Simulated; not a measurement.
All numbers below come from DFT PBE, scalar-relativistic, plane waves, PAW. Settings: cutoff 420 eV, Γ-centred meshes spaced at most about 0.3 Å⁻¹ (2π included), Gaussian smearing. No spin polarisation.

Temperature and zero-point effects are left out.

Two relaxed structures of SiGe₃O₈:

A.

Space group P-4m2 (No. 115). a = 5.556 Å, b = 5.556 Å, c = 7.885 Å, α = 90.00°, β = 90.00°, γ = 90.00°
| atom | site | symmetry | x | y | z |
| --- | --- | --- | --- | --- | --- |
| Si | 1c | -4m2 | 0.5000 | 0.5000 | 0.5000 |
| Ge | 1a | -4m2 | 0.0000 | 0.0000 | 0.0000 |
| Ge | 2g | 2mm. | 0.5000 | 0.0000 | 0.2607 |
| O | 4k | .m. | 0.5000 | 0.7412 | 0.3842 |
| O | 4j | .m. | 0.0000 | 0.2491 | 0.8688 |

B.

Space group C2/m (No. 12). a = 8.829 Å, b = 5.706 Å, c = 4.430 Å, α = 90.00°, β = 90.20°, γ = 90.00°
```tsv
atom	site	symmetry	x	y	z
Si	2a	2/m	0.0000	0.0000	0.0000
Ge	2b	2/m	0.5000	0.0000	0.0000
Ge	4f	-1	0.2500	0.7500	0.5000
O	4i	m	0.8479	0.0000	0.7068
O	4i	m	0.3509	0.0000	0.6852
O	8j	1	0.5945	0.2628	0.8123
```

Question: Which is lower in energy, and by how much?

Answer: B is lower, by 40 meV/atom. A has space group P-4m2 (No. 115), 20.3 Å³/atom and a gap of 3.17 eV on its mesh; B has Si and Ge ordered on rutile sites, space group C2/m (No. 12), 9.3 Å³/atom and a gap of 1.91 eV. Counting O atoms around Ge and Si (those within 1.25 times the shortest such distance or 1.15 times the sum of covalent radii, 1.27 where that leaves under three), A has Si 4, Ge 4 and B has Si 6, Ge 6. The denser one is the lower, and pressure would at first widen the difference. In A, Si has 4 O at 1.62 Å; Ge on a site of symmetry -4m2 is surrounded by 4 O at 1.73 Å; around O on its first site lie 1 Si at 1.62 Å and 1 Ge at 1.74 Å; 2 more sites not described. In B, Si has 6 O at 1.80–1.87 Å; around Ge on a site of symmetry 2/m lie 6 O at 1.91 Å; around O on a site of symmetry m lie 1 Si at 1.87 Å and 2 Ge at 1.90 Å; 3 more sites not described. Both come from invented guesses. Shaken at random and relaxed again, B came back. The lowest form computed isn't among them: it has space group P-4 (No. 81), 16.3 Å³/atom and lies 62 meV/atom below the best shown.

Kohn–Sham gaps at this level usually fall short of measured ones. Cells without such a test can be saddle points. Some structure types and database cells were kept out of the candidates from the start, so a known form may be missing.
